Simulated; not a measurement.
Theory: DFT PBE+D3(BJ), scalar-relativistic, plane waves, PAW. Several structures of HCl4 were relaxed, and the powder pattern of one of them was computed from 10° to 70° in 2θ (λ = 1.5406 Å; lines under 1 % are left out).

Cu Kα1 powder pattern (kinematic, no thermal factors).
```tsv
2θ (°)	relative intensity
21.79	17
31.00	64
38.22	100
44.42	23
50.00	13
55.16	7
60.01	16
69.08	43
```

Problem. Which structure gives it?
1.

Space group Pm-3m (No. 221). a = 4.375 Å, b = 4.375 Å, c = 4.375 Å, α = 90.00°, β = 90.00°, γ = 90.00°
```json
{"atom": "H", "site": "1b", "symmetry": "m-3m", "x": "0.5000", "y": "0.5000", "z": "0.5000"}
{"atom": "Cl", "site": "3c", "symmetry": "4/mm.m", "x": "0.0000", "y": "0.5000", "z": "0.5000"}
{"atom": "Cl", "site": "1a", "symmetry": "m-3m", "x": "0.0000", "y": "0.0000", "z": "0.0000"}
```

2.

Space group I-43m (No. 217). a = 5.764 Å, b = 5.764 Å, c = 5.764 Å, α = 90.00°, β = 90.00°, γ = 90.00°
```
atom  site  symmetry       x       y       z
   H    2a      -43m  0.0000  0.0000  0.0000
  Cl    8c       .3m  0.1884  0.1884  0.1884
```

3.

Space group Im-3m (No. 229). a = 5.723 Å, b = 5.723 Å, c = 5.723 Å, α = 90.00°, β = 90.00°, γ = 90.00°
```
atom  site  symmetry       x       y       z
   H    2a      m-3m  0.0000  0.0000  0.0000
  Cl    8c      .-3m  0.2500  0.2500  0.7500
```

Solution. 2. Its strongest line, at 2θ = 38.22°, has d = λ/(2 sin θ) = 2.353 Å and is the (2 1 1) reflection of the conventional I-43m cell with a = 5.764 Å. The others have their strongest lines at 35.5° (1); 31.2° (3).

The cells needn't be stable.
